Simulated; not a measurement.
# CsCl-type TlCl

Computed with an electronic-structure code (plane waves, PAW, 420 eV cutoff): PBE, scalar-relativistic, no spin polarisation, Γ-centred 3×6×6 mesh, 0.05 eV Gaussian smearing; PAW files: the program's generated set soft_2.

```cif
data_structure
_symmetry_space_group_name_H-M 'P 1'
_symmetry_Int_Tables_number 1
_cell_length_a 7.7988
_cell_length_b 3.8994
_cell_length_c 3.8994
_cell_angle_alpha 90.000
_cell_angle_beta 90.000
_cell_angle_gamma 90.000
_cell_volume 118.58
loop_
_atom_site_label
_atom_site_type_symbol
_atom_site_fract_x
_atom_site_fract_y
_atom_site_fract_z
_atom_site_occupancy
Tl1 Tl 0.00000 0.00000 0.00000 1
Cl1 Cl 0.25000 0.50000 0.50000 1
Tl2 Tl 0.50000 0.00000 0.00000 1
Cl2 Cl 0.75000 0.50000 0.50000 1
```

The compound is reported in the structure type of the start.

The cell above (space group Pm-3m at a tolerance of 0.05 Å) comes from a relaxation within its symmetry on a finer mesh. All atoms were then moved at random (spread 0.15 Å) and the cell was relaxed without symmetry.

Problem. What does it relax into?

Solution. It doesn't stay. The energy falls by 25.5 meV/atom and the symmetry goes from Pm-3m to Cmcm (No. 63, tolerance 0.05 Å), with a volume change of 16.3 %. The gap goes from 2.20 eV to 2.43 eV.

The relaxed cell:

```xyz
4
Lattice="7.9651 0.0002 -0.0003 0.0001 4.2926 -1.0617 -0.0001 -1.0617 4.2961" Properties=species:S:1:pos:R:3 pbc="T T T"
Tl    0.0708   -0.7545    0.8482
Cl    2.0618    1.7411    1.5847
Tl    4.0527    1.0058   -0.9130
Cl    6.0452    1.7424    1.5843
```

Conventional cell at that tolerance: a = 4.57 Å, b = 7.57 Å, c = 7.97 Å, α = 90.00°, β = 90.00°, γ = 90.00°.

Kohn–Sham gaps of semilocal functionals lie under measured ones, often by a third or more. No spin–orbit coupling, a notable omission for heavy elements.

Wall times with 4 atoms in the input, where recorded: PBE single point, 1.7 s; PBE cell relaxation, 3 min. They ran on 2 threads of Arm Neoverse V2. Launch command: `dft run input.yaml --threads 2 --pin off --max-ram 2662MiB --backend cpu --events-out ev --progress --plain --runs-dir out`. This isn't a like-for-like benchmark. The hosts were shared, and the program was a development build.
